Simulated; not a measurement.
SnGe: modes against the lattice constant

The calculation used DFT PBE, scalar-relativistic, plane waves, PAW. Plane waves to 420 eV; Γ-centred k mesh 12×12×12; Fermi-Dirac smearing of 0.15 eV. No spin polarisation. Phonons by linear response, acoustic sum rule imposed.

The cell is fixed (symmetry leaves no force on the atoms) and stands under 1.8 GPa:
```
CELL_PARAMETERS angstrom
0.00000 2.87550 2.87550
2.87550 0.00000 2.87550
2.87550 2.87550 0.00000
ATOMIC_POSITIONS crystal
Ge 0.00000 0.00000 0.00000
Sn 0.50000 0.50000 0.50000
```

The cell is the ideal cubic rocksalt prototype; this isn't the usual structure of the compound. In a metal, frequencies and elastic constants depend on the k mesh and the smearing, soft modes and shear constants most.

Question: How do the optical zone-centre modes (counted from the lowest optical one, degenerate ones once; i marks imaginary ones) of this metal change over a = 5.751 and 5.871 Å?

Answer:
```
         a (Å)  5.751  5.871
pressure (GPa)    1.8   -1.7
 mode 1 (cm⁻¹)    133    114
```

Cost: 2 runs of about 0.86 core-minutes in all, on Intel Xeon Platinum 8559C (Emerald Rapids) (shared hosts).